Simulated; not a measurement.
**Relaxing beryllium (simple cubic)**

All numbers below come from an electronic-structure code, DFT, LDA (PW92), plane waves (420 eV) with PAW, scalar-relativistic. The PAW files were generated under PBE, with cores re-solved for the functional.

k-point mesh 15×15×15, Fermi-Dirac smearing 0.1 eV, no spin polarisation. Cell and atoms relax.

Starting structure:

```
CELL_PARAMETERS angstrom
2.06156 0.00000 0.00000
0.00000 2.06156 0.00000
0.00000 0.00000 2.06156
ATOMIC_POSITIONS crystal
Be 0.00000 0.00000 0.00000
```

Problem. What cell does the relaxation end in?

Solution. Pm-3m with a = 2.140 Å; 9.80 Å³ per atom against 8.76 at the start (11.8 %).

Problem. How much energy does the relaxation gain?

Solution. 32.2 meV per atom.

The run behind this took 0.62 s (wall time) on 2 threads of AMD EPYC 9R45 (Zen 5). The host was shared with other jobs. The program was a development build.
